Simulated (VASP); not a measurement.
**GaSb (strained wurtzite): one PBE single-point calculation in two programs**

```cif
data_structure
_symmetry_space_group_name_H-M 'P 1'
_symmetry_Int_Tables_number 1
_cell_length_a 4.3236
_cell_length_b 4.3236
_cell_length_c 7.3336
_cell_angle_alpha 90.000
_cell_angle_beta 90.000
_cell_angle_gamma 120.000
_cell_volume 118.73
loop_
_atom_site_label
_atom_site_type_symbol
_atom_site_fract_x
_atom_site_fract_y
_atom_site_fract_z
_atom_site_occupancy
Ga1 Ga 0.33333 0.66667 0.00203 1
Ga2 Ga 0.66667 0.33333 0.50203 1
Sb1 Sb 0.33333 0.66667 0.37297 1
Sb2 Sb 0.66667 0.33333 0.87297 1
```

The two codes use different PAW datasets and cutoffs. VASP's cell holds 36 valence electrons and the unnamed code's 56. The unnamed code's stress includes a Pulay correction; VASP's doesn't.

Cutoffs: 520 eV in VASP, 420 eV in the unnamed code. k meshes: 12×12×4 and 12×12×4.

|  | VASP | unnamed code |
| --- | --- | --- |
| gap between bands v and c | -0.01 eV (bands overlap: a metal) | -0.01 eV (bands overlap: a metal) |
| least direct gap | 0.00 eV | 0.00 eV |
| pressure | 0.5 GPa | 0.4 GPa |
| largest force | 0.03 eV/Å | 0.03 eV/Å |

Band v is the last that the valence electrons fill when counted band by band, and c is the next. Levels in eV from the top of v, the unnamed code:

| point | v−1 | v | c | c+1 |
| --- | --- | --- | --- | --- |
| Γ | -0.22 | 0.00 | 0.00 | 0.30 |
| M | -2.29 | -1.24 | 0.91 | 1.41 |
| K | -2.85 | -2.71 | 1.72 | 3.52 |
| A | -0.66 | -0.66 | 0.85 | 0.85 |
| L | -1.96 | -1.96 | 0.61 | 0.61 |
| H | -1.81 | -1.81 | 1.18 | 1.18 |

VASP:

```
point    v−1      v     c   c+1
    Γ  -0.22   0.00  0.00  0.29
    M  -2.30  -1.24  0.91  1.40
    K  -2.86  -2.72  1.71  3.52
    A  -0.66  -0.66  0.85  0.85
    L  -1.96  -1.96  0.61  0.61
    H  -1.81  -1.81  1.17  1.17
```

Forces (eV/Å), VASP:

| atom | Fx | Fy | Fz |
| --- | --- | --- | --- |
| Ga | 0.000 | 0.000 | 0.033 |
| Ga | 0.000 | 0.000 | 0.033 |
| Sb | 0.000 | 0.000 | -0.033 |
| Sb | 0.000 | 0.000 | -0.033 |

unnamed code:

```
atom     Fx     Fy      Fz
  Ga  0.000  0.000   0.031
  Ga  0.000  0.000   0.031
  Sb  0.000  0.000  -0.031
  Sb  0.000  0.000  -0.031
```

The PBE single point behind this (4 atoms in its input) took 1.9 min on one MPI rank of Intel Xeon Platinum 8488C. Command: `mpirun -np 1 vasp_std`. The host was shared with other jobs.
